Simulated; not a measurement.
## Competing defect configurations in 4H-SiC, charge −1

Calculated with an electronic-structure code (density functional theory, PAW, plane waves); no spin–orbit coupling unless a column names it. Supercell Si128C127B, charge −1, a = 12.312 Å, b = 10.663 Å, c = 20.152 Å, α = 90.00°, β = 90.00°, γ = 90.00°, the single k point (¼, ¼, ¼) without its symmetry partners. All starts hold the same atoms, so total energies compare directly. Each was relaxed with PBEsol in a fixed cell; other functionals are single points on PBEsol atoms.

Starts (places in fractions of the cell):
- start 1: B started on a C site at (0.500, 0.500, 0.594) (k site)
- start 2: B started on a C site at (0.500, 0.333, 0.469) (h site)

**Question.** Which start is likely to end lowest, and by about how much?

**Answer.** PBEsol: start 1, by 0.07 eV over the next; HSE06: start 1, by 0.07 eV over the next.

| start | PBEsol energy above the lowest (eV) | HSE06 energy above the lowest (eV) | moment (μB; PBEsol, HSE06) | nearest atoms at the end (Å) |
| --- | --- | --- | --- | --- |
| start 1 | 0.00 | 0.00 | 0 (no spin) | Si 1.91, Si 1.91, Si 1.91, Si 1.91 |
| start 2 | 0.07 | 0.07 | 0 (no spin) | Si 1.90, Si 1.90, Si 1.91, Si 1.92 |

The functionals agree on the lowest. By HSE06 the Boltzmann weight of the second against the lowest is about 0.4 at 1000 K, before site counts and vibrations.

Nearest atoms count from the first placed atom, else from the first vacant site. Each end is a point of small forces, not tested as a minimum, and a lower structure may exist that no start reached.

Wall-clock times with 256 atoms in the input: PBEsol relaxation (2 runs), 8.8 to 22 s each; HSE06 single point (2 runs), 3 to 4.1 min each. They ran on one NVIDIA GB200 or GB300 GPU, with 8 threads of Arm Neoverse V2. Launch command of the longest: `dft run in.yaml --threads 8 --pin off --max-ram 118750MiB --runs-dir r --events-out ev --progress --plain --backend cuda --devices 0,`. Each time covers all that its run computed. The hosts were shared with other jobs. The program was a development build.
